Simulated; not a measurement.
## Calculated electric field gradients for Sn₂S₃ at a changed volume

The cell is a structure deposited in the COD, relaxed with PBE at fixed cell and then changed (volume scaled by 0.98, ions relaxed).

Space group Pnma (No. 62); a = 8.8045, b = 3.7219, c = 13.9259 Å.

| site | Wyckoff | site symmetry | x | y | z |
| --- | --- | --- | --- | --- | --- |
| Sn1 | 4c | .m. | 0.1670 | 0.2500 | 0.9471 |
| Sn5 | 4c | .m. | 0.4937 | 0.7500 | 0.8293 |
| S9 | 4c | .m. | 0.2899 | 0.2500 | 0.7841 |
| S13 | 4c | .m. | 0.9797 | 0.7500 | 0.8911 |
| S17 | 4c | .m. | 0.3442 | 0.7500 | 0.0061 |

One atom of each set is listed.

The numbers come from a DFT calculation (PBE, plane waves and PAW, scalar-relativistic, 420 eV cutoff, Γ-centred 4×9×3 k-points, Fermi–Dirac smearing 0.02 eV).

C_Q = eQV_zz/h, which is 24.18 MHz for Q = 1 b and V_zz = 10²¹ V/m²; η = (V_xx − V_yy)/V_zz.

³³S: I = 3/2, Q = -69.40 mb. Nuclear quadrupole moments: year-2017 set (Pyykkö).

Question: Give the quadrupolar parameters of the distinct sites.

Answer: 

| site | atoms | first shell | V_xx, V_yy, V_zz (10²¹ V/m²) | η | C_Q (MHz) |
| --- | --- | --- | --- | --- | --- |
| Sn1 | 4 | 6 S at 2.52–2.61 Å | 0.29, 2.14, -2.43 | 0.76 | – |
| Sn5 | 4 | 3 S at 2.66–2.79 Å; also 3 S at 3.07–3.28 Å | 1.61, 10.35, -11.96 | 0.73 | – |
| S9 | 4 | 3 Sn at 2.52–2.66 Å | -2.40, -2.77, 5.17 | 0.07 | -8.67 |
| S13 | 4 | 4 Sn at 2.60–3.07 Å | 1.18, 2.24, -3.42 | 0.31 | 5.73 |
| S17 | 4 | 3 Sn at 2.56–2.79 Å; also 2 Sn at 3.28 Å | 0.46, 5.19, -5.65 | 0.84 | 9.49 |

At Sn5 V_zz stands upright on the plane through its three neighbours (within 11°).

Sn has no stable isotope with a ground-state quadrupole moment in the table, so no C_Q is given.

Without spin–orbit coupling (the program notes it for Sn) the gradients can shift by some per cent, and by up to a factor of two, as the program warns. With a gap of 0.5 eV on this mesh, the gradients can still move by some per cent as the k-mesh gets denser.

The relaxation (4 steps) took 1.7 min of wall time (6.7 min of CPU time) and 2.2 GiB at its peak, on 4 threads of Arm Neoverse V1 (aarch64; 8 cores open to the job, memory cap 8.0 GiB, no GPU), a shared host with a load of 0.6 a core.
